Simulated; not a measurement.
Input and steps of a relaxation of cell and atoms on ZnO placed in the structure of TlCl (space group No. 63) (PBEsol). It starts from a guessed cell.

```yaml
crystal:
  lattice:
    - [1.55359347, -4.44542239, 0.0]
    - [1.55359347, 4.44542239, 0.0]
    - [0.0, 0.0, 3.43140332]
  atoms:
    - { symbol: Zn, position: [0.38685498, 0.61314502, 0.75] }
    - { symbol: Zn, position: [0.61314502, 0.38685498, 0.25] }
    - { symbol: O, position: [0.85650439, 0.14349561, 0.25] }
    - { symbol: O, position: [0.14349561, 0.85650439, 0.75] }
kpoints:
  mp_grid: { grid: [8, 8, 6] }
hamiltonian:
  xc: pbesol
scf:
  occupations: { method: fermi_dirac, width: 0.03 }
relax:
  f_tol: 0.01
  cell: {}
  max_steps: 120
```

The trajectory has 20 recorded frames, each with positions in Å and forces in eV/Å. The last, and any step after a large change of cell, is solved on a basis re-selected at its cell; pressure is positive in compression.

Step 1: energy 0.0 meV/atom from step 1, largest force component 1.667 eV/Å, pressure -23.43 GPa
```xyz
4
Lattice="1.5536 -4.4454 0.0000 1.5536 4.4454 0.0000 0.0000 0.0000 3.4314" Properties=species:S:1:pos:R:3:forces:R:3 pbc="T T T"
Zn    1.5536    1.0060    2.5736    0.0000    1.6670    0.0000
Zn    1.5536   -1.0060    0.8579    0.0000   -1.6670    0.0000
O     1.5536   -3.1696    0.8579    0.0000   -0.5381    0.0000
O     1.5536    3.1696    2.5736    0.0000    0.5381    0.0000
```

Step 2: energy -244.6 meV/atom from step 1, largest force component 0.629 eV/Å, pressure -11.17 GPa
```xyz
4
Lattice="1.4769 -4.2721 0.0000 1.4769 4.2721 0.0000 0.0000 0.0000 3.2813" Properties=species:S:1:pos:R:3:forces:R:3 pbc="T T T"
Zn    1.4769    1.0582    2.4610    0.0000    0.6294    0.0000
Zn    1.4769   -1.0582    0.8203    0.0000   -0.6294    0.0000
O     1.4769   -3.1614    0.8203    0.0000    0.3081    0.0000
O     1.4769    3.1614    2.4610    0.0000   -0.3081    0.0000
```

Step 3: energy -318.4 meV/atom from step 1, largest force component 0.091 eV/Å, pressure +6.14 GPa
```xyz
4
Lattice="1.4032 -4.3371 0.0000 1.4032 4.3371 0.0000 0.0000 0.0000 3.1137" Properties=species:S:1:pos:R:3:forces:R:3 pbc="T T T"
Zn    1.4032    1.1337    2.3353    0.0000   -0.0895    0.0000
Zn    1.4032   -1.1337    0.7784    0.0000    0.0895    0.0000
O     1.4032   -3.1891    0.7784    0.0000   -0.0915    0.0000
O     1.4032    3.1891    2.3353    0.0000    0.0915    0.0000
```

Step 4: energy -354.8 meV/atom from step 1, largest force component 0.072 eV/Å, pressure +2.78 GPa
```xyz
4
Lattice="1.4235 -4.5593 0.0000 1.4235 4.5593 0.0000 0.0000 0.0000 3.0205" Properties=species:S:1:pos:R:3:forces:R:3 pbc="T T T"
Zn    1.4235    1.2140    2.2654    0.0000    0.0719    0.0000
Zn    1.4235   -1.2140    0.7551    0.0000   -0.0719    0.0000
O     1.4235   -3.3390    0.7551    0.0000    0.0471    0.0000
O     1.4235    3.3390    2.2654    0.0000   -0.0471    0.0000
```

Step 5: energy -369.7 meV/atom from step 1, largest force component 0.046 eV/Å, pressure +2.56 GPa
```xyz
4
Lattice="1.4328 -4.7762 0.0000 1.4328 4.7762 0.0000 0.0000 0.0000 2.9474" Properties=species:S:1:pos:R:3:forces:R:3 pbc="T T T"
Zn    1.4328    1.3137    2.2106    0.0000   -0.0080    0.0000
Zn    1.4328   -1.3137    0.7369    0.0000    0.0080    0.0000
O     1.4328   -3.4673    0.7369    0.0000   -0.0457    0.0000
O     1.4328    3.4673    2.2106    0.0000    0.0457    0.0000
```

Step 6: energy -370.8 meV/atom from step 1, largest force component 0.024 eV/Å, pressure -0.93 GPa
```xyz
4
Lattice="1.4409 -4.8893 0.0000 1.4409 4.8893 0.0000 0.0000 0.0000 2.9528" Properties=species:S:1:pos:R:3:forces:R:3 pbc="T T T"
Zn    1.4409    1.3648    2.2146    0.0000    0.0235    0.0000
Zn    1.4409   -1.3648    0.7382    0.0000   -0.0235    0.0000
O     1.4409   -3.5390    0.7382    0.0000    0.0000    0.0000
O     1.4409    3.5390    2.2146    0.0000    0.0000    0.0000
```

Step 7: energy -371.2 meV/atom from step 1, largest force component 0.005 eV/Å, pressure +0.05 GPa
```xyz
4
Lattice="1.4359 -4.9008 0.0000 1.4359 4.9008 0.0000 0.0000 0.0000 2.9459" Properties=species:S:1:pos:R:3:forces:R:3 pbc="T T T"
Zn    1.4359    1.3708    2.2094    0.0000   -0.0046    0.0000
Zn    1.4359   -1.3708    0.7365    0.0000    0.0046    0.0000
O     1.4359   -3.5481    0.7365    0.0000    0.0021    0.0000
O     1.4359    3.5481    2.2094    0.0000   -0.0021    0.0000
```

Step 8: energy -371.2 meV/atom from step 1, largest force component 0.001 eV/Å, pressure 0.00 GPa
```xyz
4
Lattice="1.4363 -4.8994 0.0000 1.4363 4.8994 0.0000 0.0000 0.0000 2.9459" Properties=species:S:1:pos:R:3:forces:R:3 pbc="T T T"
Zn    1.4363    1.3699    2.2094    0.0000   -0.0005    0.0000
Zn    1.4363   -1.3699    0.7365    0.0000    0.0005    0.0000
O     1.4363   -3.5470    0.7365    0.0000    0.0005    0.0000
O     1.4363    3.5470    2.2094    0.0000   -0.0005    0.0000
```

Step 9: energy -374.2 meV/atom from step 1, largest force component 0.015 eV/Å, pressure +0.36 GPa
```xyz
4
Lattice="1.4363 -4.8994 0.0000 1.4363 4.8994 0.0000 0.0000 0.0000 2.9459" Properties=species:S:1:pos:R:3:forces:R:3 pbc="T T T"
Zn    1.4363    1.3699    2.2094    0.0000    0.0120    0.0000
Zn    1.4363   -1.3699    0.7365    0.0000   -0.0120    0.0000
O     1.4363   -3.5470    0.7365    0.0000    0.0147    0.0000
O     1.4363    3.5470    2.2094    0.0000   -0.0147    0.0000
```

Step 10: energy -375.2 meV/atom from step 1, largest force component 0.010 eV/Å, pressure +0.24 GPa
```xyz
4
Lattice="1.4354 -4.9883 0.0000 1.4354 4.9883 0.0000 0.0000 0.0000 2.9339" Properties=species:S:1:pos:R:3:forces:R:3 pbc="T T T"
Zn    1.4354    1.4094    2.2004    0.0000    0.0100    0.0000
Zn    1.4354   -1.4094    0.7335    0.0000   -0.0100    0.0000
O     1.4354   -3.5991    0.7335    0.0000   -0.0008    0.0000
O     1.4354    3.5991    2.2004    0.0000    0.0008    0.0000
```

Step 11: energy -374.8 meV/atom from step 1, largest force component 0.008 eV/Å, pressure -0.22 GPa
```xyz
4
Lattice="1.4366 -5.0595 0.0000 1.4366 5.0595 0.0000 0.0000 0.0000 2.9292" Properties=species:S:1:pos:R:3:forces:R:3 pbc="T T T"
Zn    1.4366    1.4458    2.1969    0.0000   -0.0084    0.0000
Zn    1.4366   -1.4458    0.7323    0.0000    0.0084    0.0000
O     1.4366   -3.6395    0.7323    0.0000   -0.0064    0.0000
O     1.4366    3.6395    2.1969    0.0000    0.0064    0.0000
```

Step 12: energy -375.0 meV/atom from step 1, largest force component 0.001 eV/Å, pressure +0.01 GPa
```xyz
4
Lattice="1.4360 -5.0487 0.0000 1.4360 5.0487 0.0000 0.0000 0.0000 2.9274" Properties=species:S:1:pos:R:3:forces:R:3 pbc="T T T"
Zn    1.4360    1.4388    2.1955    0.0000   -0.0013    0.0000
Zn    1.4360   -1.4388    0.7318    0.0000    0.0013    0.0000
O     1.4360   -3.6347    0.7318    0.0000    0.0001    0.0000
O     1.4360    3.6347    2.1955    0.0000   -0.0001    0.0000
```

Step 13: energy -376.6 meV/atom from step 1, largest force component 0.002 eV/Å, pressure +0.23 GPa
```xyz
4
Lattice="1.4360 -5.0487 0.0000 1.4360 5.0487 0.0000 0.0000 0.0000 2.9274" Properties=species:S:1:pos:R:3:forces:R:3 pbc="T T T"
Zn    1.4360    1.4388    2.1955    0.0000    0.0017    0.0000
Zn    1.4360   -1.4388    0.7318    0.0000   -0.0017    0.0000
O     1.4360   -3.6347    0.7318    0.0000    0.0020    0.0000
O     1.4360    3.6347    2.1955    0.0000   -0.0020    0.0000
```

Step 14: energy -376.4 meV/atom from step 1, largest force component 0.001 eV/Å, pressure +0.07 GPa
```xyz
4
Lattice="1.4365 -5.0876 0.0000 1.4365 5.0876 0.0000 0.0000 0.0000 2.9242" Properties=species:S:1:pos:R:3:forces:R:3 pbc="T T T"
Zn    1.4365    1.4575    2.1932    0.0000   -0.0005    0.0000
Zn    1.4365   -1.4575    0.7311    0.0000    0.0005    0.0000
O     1.4365   -3.6570    0.7311    0.0000    0.0008    0.0000
O     1.4365    3.6570    2.1932    0.0000   -0.0008    0.0000
```

Step 15 (rejected): energy -376.2 meV/atom from step 1, largest force component 0.025 eV/Å, pressure -0.27 GPa
```xyz
4
Lattice="1.4373 -5.0999 0.0000 1.4373 5.0999 0.0000 0.0000 0.0000 2.9245" Properties=species:S:1:pos:R:3:forces:R:3 pbc="T T T"
Zn    1.4373    1.4599    2.1934    0.0000    0.0246    0.0000
Zn    1.4373   -1.4599    0.7311    0.0000   -0.0246    0.0000
O     1.4373   -3.6637    0.7311    0.0000   -0.0026    0.0000
O     1.4373    3.6637    2.1934    0.0000    0.0026    0.0000
```

Step 16: energy -376.3 meV/atom from step 1, largest force component 0.001 eV/Å, pressure +0.03 GPa
```xyz
4
Lattice="1.4366 -5.0936 0.0000 1.4366 5.0936 0.0000 0.0000 0.0000 2.9238" Properties=species:S:1:pos:R:3:forces:R:3 pbc="T T T"
Zn    1.4366    1.4601    2.1929    0.0000    0.0013    0.0000
Zn    1.4366   -1.4601    0.7310    0.0000   -0.0013    0.0000
O     1.4366   -3.6603    0.7310    0.0000   -0.0003    0.0000
O     1.4366    3.6603    2.1929    0.0000    0.0003    0.0000
```

Step 17: energy -376.3 meV/atom from step 1, largest force component 0.001 eV/Å, pressure 0.00 GPa
```xyz
4
Lattice="1.4367 -5.1000 0.0000 1.4367 5.1000 0.0000 0.0000 0.0000 2.9234" Properties=species:S:1:pos:R:3:forces:R:3 pbc="T T T"
Zn    1.4367    1.4634    2.1926    0.0000   -0.0003    0.0000
Zn    1.4367   -1.4634    0.7309    0.0000    0.0003    0.0000
O     1.4367   -3.6641    0.7309    0.0000    0.0007    0.0000
O     1.4367    3.6641    2.1926    0.0000   -0.0007    0.0000
```

Step 18: energy -376.8 meV/atom from step 1, largest force component 0.001 eV/Å, pressure +0.02 GPa
```xyz
4
Lattice="1.4367 -5.1000 0.0000 1.4367 5.1000 0.0000 0.0000 0.0000 2.9234" Properties=species:S:1:pos:R:3:forces:R:3 pbc="T T T"
Zn    1.4367    1.4634    2.1926    0.0000    0.0005    0.0000
Zn    1.4367   -1.4634    0.7309    0.0000   -0.0005    0.0000
O     1.4367   -3.6641    0.7309    0.0000    0.0008    0.0000
O     1.4367    3.6641    2.1926    0.0000   -0.0008    0.0000
```

Step 19: energy -376.7 meV/atom from step 1, largest force component 0.001 eV/Å, pressure +0.02 GPa
```xyz
4
Lattice="1.4368 -5.1111 0.0000 1.4368 5.1111 0.0000 0.0000 0.0000 2.9223" Properties=species:S:1:pos:R:3:forces:R:3 pbc="T T T"
Zn    1.4368    1.4688    2.1917    0.0000   -0.0007    0.0000
Zn    1.4368   -1.4688    0.7306    0.0000    0.0007    0.0000
O     1.4368   -3.6703    0.7306    0.0000   -0.0006    0.0000
O     1.4368    3.6703    2.1917    0.0000    0.0006    0.0000
```

Step 20: energy -376.8 meV/atom from step 1, largest force component 0.001 eV/Å, pressure +0.02 GPa
```xyz
4
Lattice="1.4368 -5.1111 0.0000 1.4368 5.1111 0.0000 0.0000 0.0000 2.9223" Properties=species:S:1:pos:R:3:forces:R:3 pbc="T T T"
Zn    1.4368    1.4688    2.1917    0.0000   -0.0006    0.0000
Zn    1.4368   -1.4688    0.7306    0.0000    0.0006    0.0000
O     1.4368   -3.6703    0.7306    0.0000   -0.0006    0.0000
O     1.4368    3.6703    2.1917    0.0000    0.0006    0.0000
```

The walk took 16 steps and changed the volume by -9.4 %. The last SCF, on a fresh basis, lies 377 meV an atom below the first. Final cell: space group Cmcm (No. 63), orthorhombic; a = 2.874 Å, b = 10.222 Å, c = 2.922 Å in the conventional setting, 10.73 Å³ an atom. Zn is surrounded by 5 O at 2.05–2.20 Å; O is surrounded by 5 Zn at 2.05–2.20 Å.

Run as `dft run input.yaml --threads 2 --pin off --max-ram 2211MiB --backend cpu --events-out ev --progress --plain --runs-dir out`. Wall time 50 s on 2 threads of Arm Neoverse V1, on a shared host, load about 0.8 per core; peak host memory 0.38 GiB.

Values at 0 K without nuclear motion; spin polarisation is off, and the phase may be a hypothetical one.
